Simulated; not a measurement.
All numbers below come from DFT PBE, scalar-relativistic, plane waves, PAW. Settings: cutoff 420 eV, Γ-centred meshes spaced at most about 0.3 Å⁻¹, and about 0.25 Å⁻¹ or finer for metals (2π included), Gaussian smearing. No spin polarisation.

All energies are static (0 K, no zero-point motion).

Task: Which of these relaxed structures of Cs3Ga is the lowest in energy?
A.

```
Cs Ga
1.0
     4.64973    2.68452    8.92535
    -4.64973    2.68452    8.92535
     0.00000   -5.36904    8.92535
Cs Ga
6 2
Direct
  0.09792 0.40208 0.75000
  0.75000 0.09792 0.40208
  0.40208 0.75000 0.09792
  0.90208 0.59792 0.25000
  0.25000 0.90208 0.59792
  0.59792 0.25000 0.90208
  0.50000 0.50000 0.50000
  0.00000 0.00000 0.00000
```

B.

```
Cs Ga
1.0
     5.43506    0.00000    0.00000
    -2.71753    4.70690    0.00000
     0.00000    0.00000   13.37592
Cs Ga
3 1
Direct
  0.33333 0.66667 0.16263
  0.00000 0.00000 0.50000
  0.66667 0.33333 0.83737
  0.00000 0.00000 0.00000
```

C.

```
Cs Ga
1.0
     6.47234    0.00000    0.00000
     0.00000    6.47234    0.00000
     0.00000    0.00000    6.47234
Cs Ga
3 1
Direct
  0.00000 0.50000 0.50000
  0.50000 0.00000 0.50000
  0.50000 0.50000 0.00000
  0.00000 0.00000 0.00000
```

Result: A. The next of these, B, lies 61 meV/atom higher. Forms: A AlF3 type, R-3c; B P-3m1; C Cu3Au (L1_2) type, Pm-3m. Counting all near atoms (those within 1.25 times the shortest distance at each site; a plus sign parts nearer from farther groups; a slash parts the counts of unlike sites): A has Cs 2, Ga 6; B has Cs 3/12+2, Ga 6; C has Cs 12, Ga 12. All come from invented guesses. Even the lowest of the cells shown lies +0.15 eV/atom against the elements.

Cells relaxed within their symmetry can be saddle points. Some structure types and database cells were kept out of the candidates from the start, so a known form may be missing.
